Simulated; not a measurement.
Theory: DFT PBE, scalar-relativistic, plane waves, PAW. Settings: cutoff 420 eV, Γ-centred meshes spaced at most about 0.3 Å⁻¹, and about 0.25 Å⁻¹ or finer for metals (2π included), Gaussian smearing. No spin polarisation in the final relaxations.

Temperature and zero-point effects are left out.

Two relaxed structures of C:

1.

```yaml
crystal:
  lattice:
    - [0.00000, 3.34701, 3.34701]
    - [3.34701, 0.00000, 3.34701]
    - [3.34701, 3.34701, 0.00000]
  atoms:
    - { symbol: C, position: [0.25000, 0.25000, 0.25000] }
    - { symbol: C, position: [0.88240, 0.88240, 0.88240] }
    - { symbol: C, position: [0.88240, 0.88240, 0.35280] }
    - { symbol: C, position: [0.88240, 0.35280, 0.88240] }
    - { symbol: C, position: [0.35280, 0.88240, 0.88240] }
    - { symbol: C, position: [0.64720, 0.11760, 0.11760] }
    - { symbol: C, position: [0.11760, 0.11760, 0.64720] }
    - { symbol: C, position: [0.11760, 0.64720, 0.11760] }
    - { symbol: C, position: [0.11760, 0.11760, 0.11760] }
    - { symbol: C, position: [0.75000, 0.75000, 0.75000] }
```

2.

```yaml
crystal:
  lattice:
    - [4.25517, 0.00000, 0.00000]
    - [0.00000, 4.25517, 0.00000]
    - [0.00000, 0.00000, 1.28229]
  atoms:
    - { symbol: C, position: [0.50000, 0.50000, 0.50000] }
```

Problem. Which would you expect to be lower, and how large is the difference?

Solution. Cell 1 is lower, by 243 meV/atom. Cell 1 has space group Fm-3m (No. 225), 7.5 Å³/atom and a gap of 2.24 eV on its mesh; cell 2 has space group P4/mmm (No. 123), 23.2 Å³/atom and no gap. Counting all near atoms (those within 1.25 times the shortest such distance or 1.15 times the sum of covalent radii), cell 1 has C 4 and cell 2 has C 2. In cell 1, C on a site of symmetry -43m is surrounded by 4 C at 1.54 Å; C on a site of symmetry 3m has 4 C at 1.54–1.57 Å. In cell 2, around C lie 2 C at 1.28 Å. Both come from invented guesses. A third cell relaxed alike, in P6_3/mmc, lies 0.31 eV/atom below the lower of the two. The part of the Crystallography Open Database at hand lists C in space groups No. 58, 69, 71, 141, 166 and others; sharing a group (P6_3/mmc) doesn't make a cell the listed structure.

No dispersion correction is applied, so the spacing and binding between layers, chains or molecules are poorly described (P4/mmm), and this can change margins and order among such cells. Kohn–Sham gaps at this level usually fall short of measured ones. With atoms moved at random, Fm-3m came back. Other cells relaxed within their symmetry can be saddle points.

Time and hardware: 3 of the runs behind this (PBE cell relaxation) took 6.1 to 28 s of wall time each, on one thread of Intel Xeon 6975P-C (Granite Rapids) or Intel Xeon Platinum 8488C (Sapphire Rapids). Launch command of the longest: `dft run input.yaml --threads 1 --pin off --max-ram 2048MiB --backend cpu --events-out ev --progress --plain --runs-dir out`. The hosts were shared, and the program was a development build.
